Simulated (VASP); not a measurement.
# KF: GW0 in imaginary time, energies updated in G on PBE

KF, Fm-3m (no. 225), 2 atoms in the cell. PBE, GW; PAW potentials K_sv_GW, F_GW (PBE set).

GW scheme: evGW0 low-scaling; Iterations: 4; Orbital cutoff (eV): 600; Response cutoff (eV): 200; Empty bands, in units of the plane waves under the response cutoff: 1.5; Frequency points: 12.

## Input

INCAR.step1:
```
ALGO     = Normal         # electronic algorithm
EDIFF    = 1E-8           # SCF threshold, eV
ENCUT    = 600            # plane-wave cutoff, eV
GGA      = PE             # functional
ISMEAR   = 0              # smearing method
LASPH    = True           # aspherical terms in the spheres
LCHARG   = False          # write CHGCAR
LREAL    = False          # projectors in reciprocal space
LWAVE    = True           # write WAVECAR
NELM     = 150            # most SCF steps
PREC     = Accurate       # precision mode
SIGMA    = 0.05           # smearing width, eV
```

INCAR.step2, as INCAR.step1 but for:
```
- ALGO = Normal
- NELM = 150
+ ALGO = Exact
+ ISTART = 1
+ LOPTICS = True
+ NBANDS = 372
+ NELM = 1
```

INCAR.step3, as INCAR.step2 but for:
```
- ALGO = Exact
- EDIFF = 1E-8
- LOPTICS = True
- LWAVE = True
- NELM = 1
+ ALGO = EVGW0R
+ ENCUTGW = 200
+ LFOCKSTD = True
+ LWAVE = False
+ MAXMEM = 1800
+ NBANDSGW = 12
+ NELMGW = 4
+ NOMEGA = 12
+ PRECFOCK = Low
```

KPOINTS:
```
k-points
0
Gamma
  2 2 2
```

POSCAR:
```
KF
1.0
    0.0000000000      2.6718500000      2.6718500000
    2.6718500000      0.0000000000      2.6718500000
    2.6718500000      2.6718500000      0.0000000000
K F
1 1
Direct
    0.0000000000      0.0000000000      0.0000000000
    0.5000000000      0.5000000000      0.5000000000
```

Commands (each step's output is kept before the next begins):
```
cat potpaw_PBE.64/K_sv_GW/POTCAR potpaw_PBE.64/F_GW/POTCAR > POTCAR
cp INCAR.step1 INCAR
mpirun -np 4 vasp_std > vasp.out
cp INCAR.step2 INCAR
mpirun -np 4 vasp_std > vasp.out
cp INCAR.step3 INCAR
mpirun -np 4 vasp_std > vasp.out
```

## Result

- Quasiparticle gap on the mesh (eV): 10.40
- Gap of the starting point on the mesh (eV): 6.15
- Quasiparticle gap at the zone centre (eV): 10.40
- Starting gap at the zone centre (eV): 6.15
- Correction of the gap between the band edges on the mesh (eV): 4.24
- Shift of the valence top (eV): -3.19
- Shift of the conduction bottom (eV): 1.06
- Z of the valence top at the zone centre: 0.78

Levels near the gap:

| k point | band | start (eV) | quasiparticle (eV) |
|---|---|---|---|
| 0 0 0 | 5 | -9.81 | -14.02 |
| 0 0 0 | 6 | -0.40 | -3.59 |
| 0 0 0 | 7 | -0.40 | -3.59 |
| 0 0 0 | 8 | -0.40 | -3.59 |
| 0 0 0 | 9 | 5.75 | 6.81 |
| 0 0 0 | 10 | 10.24 | 12.75 |
| 0 0 0 | 11 | 10.24 | 12.75 |
| 0 0 0 | 12 | 10.24 | 12.75 |

Gap by iteration:

| iteration | gap (eV) |
|---|---|
| 1 | 9.58 |
| 2 | 10.26 |
| 3 | 10.38 |
| 4 | 10.40 |

VASP 6.6.1 took 238 s on 4 cores (Intel Xeon 6975P-C (Granite Rapids)), a shared host.
